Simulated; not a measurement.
BiSb: pressure against volume scale

Results calculated with an electronic-structure code, not measured. Periodic Kohn-Sham DFT of a crystal at fixed atoms, scaled to volume_scale times the given cell; pressure positive in compression, energy less spherical unpolarised free atoms, largest_vzz the field gradient of largest size among the nuclei.

The cell before it is scaled or strained (space group F-43m, No. 216):
```
BiSb
1.0
      0.0000     3.5691     3.5691
      3.5691     0.0000     3.5691
      3.5691     3.5691     0.0000
Sb Bi
1 1
Direct
  0.00000 0.00000 0.00000
  0.25000 0.25000 0.25000
```

Settings of every row: method frozen-core PAW; functional PBE; relativity scalar; k mesh 10x10x10; filling fermi-dirac; smearing width 0.08 eV; wave cutoff 420 eV; paw set soft_2.

Atom start moment: 0 on all atoms.

Limits: no spin-orbit coupling on heavy atoms; the cell comes from a prototype or a list of computed structures and needn't be the stable phase.

| row | volume scale | V (Å³/atom) | pressure (GPa) |
| --- | --- | --- | --- |
| 1 | 0.95 | 43.192 | 1.8 |
| 2 | 0.975 | 44.328 | ? |
| 3 | 1 | 45.467 | 0.049 |
| 4 | 1.025 | 46.602 | -0.67 |
| 5 | 1.05 | 47.738 | -1.3 |

Question: what pressure should row 2 give?

Worked fit of pressure. Take u = (V_r/V)^(2/3) − 1 with V_r = 46.034 Å³ an atom, which is twice the finite (Eulerian) strain; such expansions in the strain, on which the Birch-Murnaghan equation of state is built, carry the rest volume and the bulk modulus. The shown rows have u = 0.0434, 0.0083, -0.00814, -0.02394. Least squares give pressure = −0.3221 + 43.71 × u + 119.47 × u² GPa; a straight line predicts inner rows, each left out in turn, worse (root mean square 0.083 against 0.0001 GPa). All shown rows lie on it to the printed digit. The pressure vanishes at u = 0.0072, or V = 45.54 Å³ an atom, and there the bulk modulus at fixed shape and fractions is B = −V dP/dV = (2/3)(1 + u) dP/du = 30.5 GPa. The withheld row has u = 0.0255, so the fit gives −0.3221 + 43.71 × (0.0255) + 119.47 × (0.0255)² = 0.870 GPa.

The calculation gave 0.867 GPa. The fit lies 0.003 GPa (0.097 % of the column's range) above it; its largest miss of a shown row is 0.000 GPa.

Cost: 5 timed runs behind this (inputs of 2 atoms) took 11 to 33 s of wall time each (median 11 s), on one thread (processor not recorded). The program was a development build.
